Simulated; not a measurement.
Equation of state of bismuth, simple cubic

Computed with an electronic-structure code, DFT, r2SCAN, plane waves (500 eV) with PAW, scalar-relativistic. (PAW data from PBE, frozen cores regenerated.)

The cell is scaled uniformly from the relaxed one, with fractional coordinates and shape fixed. Energies are extrapolated to zero smearing, pressures are those at the given smearing. Magnetic state: spin not included.

```tsv
V (Å³/atom)	E − E₀ (meV/atom)	P (GPa)
30.269	106.1	9.12
31.645	44.5	5.45
33.021	11.0	2.53
34.397	0.1	0.20
35.773	6.9	-1.64
37.149	28.0	-3.12
38.525	60.3	-4.29
```

Q: Fit a third-order Birch-Murnaghan equation.

A: V₀ = 34.51 Å³/atom, B₀ = 51 GPa, B₀′ = 4.7.

Time and hardware: 7 timed runs behind this (r2SCAN equation of state) needed 6.2 to 11 s of wall time each (median 6.6 s), on one thread of Intel Xeon Platinum 8259CL (Skylake/Cascade Lake). Shared hosts; development build.
